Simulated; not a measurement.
Computed with DFT PBE, scalar-relativistic, plane waves, PAW. All cells share a 420 eV cutoff and Γ-centred k meshes spaced about 0.3 Å⁻¹ or finer (0.25 for metals, 2π included). No spin polarisation.

Relaxed structures of Zn4Te3O, with energies over the first row. Coordination counts O or Te atoms around Zn (for each partner element, those within 1.25 times its shortest distance or 1.15 times the sum of covalent radii, where it is the nearest in units of that sum or under 1.3; a plus sign parts groups by distance over the sum of covalent radii; a slash parts the counts of unlike sites).

| # | form | sites | V (Å³/atom) | coordination | ΔE (meV/atom) |
| --- | --- | --- | --- | --- | --- |
| 1 | I-42m | Zn 8i; Te 2b, 4d; O 2a | 24.0 | Zn 4 | 0 |
| 2 | Pmm2 | Zn 2g, 1c, 1d; Te 2h, 1a; O 1b | 24.3 | Zn 2+2/4 | 39 |
| 3 | P-43m | Zn 4e; Te 3c; O 1a | 24.3 | Zn 4 | 75 |
| 4 | P-43m | Zn 4e; Te 3d; O 1a | 36.3 | Zn 4 | 122 |

A further structure, relaxed alike:

```cif
data_structure
_symmetry_space_group_name_H-M 'P 1'
_symmetry_Int_Tables_number 1
_cell_length_a 4.1468
_cell_length_b 4.1468
_cell_length_c 11.1707
_cell_angle_alpha 90.000
_cell_angle_beta 90.000
_cell_angle_gamma 90.000
_cell_volume 192.09
loop_
_atom_site_label
_atom_site_type_symbol
_atom_site_fract_x
_atom_site_fract_y
_atom_site_fract_z
_atom_site_occupancy
Zn1 Zn 0.00000 0.50000 0.06380 1
Zn2 Zn 0.50000 0.00000 0.93620 1
Zn3 Zn 0.50000 0.00000 0.35457 1
Zn4 Zn 0.00000 0.50000 0.64543 1
Te1 Te 0.50000 0.50000 0.21034 1
Te2 Te 0.50000 0.50000 0.78966 1
Te3 Te 0.00000 0.00000 0.50000 1
O1 O 0.00000 0.00000 0.00000 1
```

Question: Where does it fall in the ranking, and at what energy?

Answer: It falls between rows 2 and 3, 66 meV/atom above row 1, with space group P-4m2 (No. 115) and 24.0 Å³/atom. Counting O or Te atoms around Zn, this cell has Zn 2+2/4 and row 1 has Zn 4. Zn on its first site has 2 O at 2.19 Å and 2 Te at 2.64 Å; around Zn on its second site lie 4 Te at 2.63 Å; Te on a site of symmetry 2mm is surrounded by 4 Zn at 2.63–2.64 Å; around O lie 4 Zn at 2.19 Å; 1 more site not described.

These runs have no spin–orbit coupling, which can matter for Te. With atoms moved at random, row 2 (by 42 meV/atom) and the further cell (by 15 meV/atom) fell into a lower structure. Row 1, row 3 and row 4 had no clear such test and can be saddle points.

Timing: 5 of the runs behind this (PBE cell relaxation; inputs of 8 atoms) needed 36 s to 4.6 min of wall time each (median 91 s), on one thread of Intel Xeon 6975P-C (Granite Rapids). Launch command: `dft run input.yaml --threads 1 --pin off --max-ram 2560MiB --backend cpu --events-out ev --progress --plain --runs-dir out`. The hosts were shared, so the times are rough. The program was a development build.
